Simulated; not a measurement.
Theory: DFT PBE, scalar-relativistic, plane waves, PAW. Settings: cutoff 420 eV, Γ-centred meshes spaced at most about 0.3 Å⁻¹, and about 0.25 Å⁻¹ or finer for metals (2π included), Gaussian smearing. No spin polarisation.

These are static total energies at zero pressure.

Question: Order these relaxed structures of BeTe4 by energy, lowest first, with the energy over the lowest of them.
A.

```
Be Te
1.0
     2.79661   -1.91795    0.00000
     2.79661    1.91795    0.00000
    -1.80579    0.00000   13.13905
Be Te
1 4
Cartesian
  0.0000 0.0000 0.0000
  0.0960 0.0000 11.4912
  -0.8332 0.0000 7.9495
  4.6207 0.0000 5.1896
  3.6914 0.0000 1.6479
```

B.

```
Be Te
1.0
     3.33552   -2.57787    0.00000
     3.33552    2.57787    0.00000
    -2.25524    0.00000    8.75332
Be Te
1 4
Direct
  0.97324 0.02676 0.00000
  0.01195 0.45378 0.85150
  0.54622 0.98805 0.14850
  0.58049 0.79589 0.60339
  0.20411 0.41951 0.39661
```

C.

```
Be Te
1.0
    -3.30984    3.30984    3.30984
     3.30984   -3.30984    3.30984
     3.30984    3.30984   -3.30984
Be Te
1 4
Direct
  0.00000 0.00000 0.00000
  0.42254 0.42254 0.42254
  0.57746 0.00000 0.00000
  0.00000 0.00000 0.57746
  0.00000 0.57746 0.00000
```

Answer: B (0 meV/atom), A (77 meV/atom), C (188 meV/atom). Forms: B C2; A C2/m; C I-43m. Counting Te atoms around Be (those within 1.25 times the shortest such distance or 1.15 times the sum of covalent radii): B has Be 4; A has Be 6; C has Be 4. B holds Te–Te units of three or more atoms (shortest 2.73 Å); A holds Te–Te pairs (shortest 2.76 Å) (bonds between like non-metal atoms; other contacts aren't counted). All come from invented guesses. The lowest form computed isn't among them: it has space group R3m (No. 160), 30.6 Å³/atom and lies 67 meV/atom below the best shown. Even the lowest of the cells shown lies +0.06 eV/atom against the elements.

No dispersion correction is applied, so the spacing and binding between layers, chains or molecules are poorly described (C2/m), and this can change margins and order among such cells. These runs have no spin–orbit coupling, which can matter for Te. Cells relaxed within their symmetry can be saddle points. Some types were kept out of the candidates beforehand, so the set may lack a known form.
